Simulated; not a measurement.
Level of theory: DFT PBE, scalar-relativistic, plane waves, PAW. All cells share a 420 eV cutoff and Γ-centred k meshes spaced about 0.3 Å⁻¹ or finer (0.25 for metals, 2π included). No spin polarisation in the final relaxations.

These are static total energies at zero pressure. All come from trial cells, and lower structures may exist.

Task: Which of these relaxed structures of WCl2 is the lowest in energy?
A.

```xyz
6
Lattice="5.2399 0.0000 0.0000 0.0000 3.0210 0.0000 -0.4239 0.0000 8.4391" Properties=species:S:1:pos:R:3 pbc="T T T"
W     0.9640    2.2658    8.0455
W     3.8521    0.7553    0.3936
Cl    4.2253    2.2658    2.3200
Cl    0.5907    0.7553    6.1191
Cl    3.1584    2.2658    6.8948
Cl    1.6576    0.7553    1.5442
```

B.

```xyz
3
Lattice="-1.4705 1.5135 7.8658 1.4705 -1.5135 7.8658 1.4705 1.5135 -7.8658" Properties=species:S:1:pos:R:3 pbc="T T T"
W     0.0000    0.0000    0.0000
Cl    0.0000    1.5135    1.8743
Cl    1.4705    0.0000    5.9915
```

Result: A. It has space group P2_1/m (No. 11); the next, B, with space group Immm (No. 71), lies 26 meV/atom higher. Counting Cl atoms around W (those within 1.25 times the shortest such distance or 1.15 times the sum of covalent radii), the lowest has W 5 and the next has W 4.

No dispersion correction is applied, so the spacing and binding between layers, chains or molecules are poorly described (P2_1/m, Immm), and this can change margins and order among such cells. These runs have no spin–orbit coupling, which can matter for W. With atoms moved at random, P2_1/m (by 59 meV/atom) fell into a lower structure. Without a clear test, and held by symmetry: Immm. Some candidate types were left out of the draw beforehand, so a known form may be missing.

Time and hardware: 4 of the runs behind this (inputs of 3 to 6 atoms; 1 unconverged or failed) lasted 3.6 to 15 min of wall time each, on one thread of AMD EPYC (Zen 3). Launch command: `dft run input.yaml --threads 1 --pin off --max-ram 2560MiB --backend cpu --events-out ev --progress --plain --runs-dir out`. The hosts were shared, and the program was a development build.
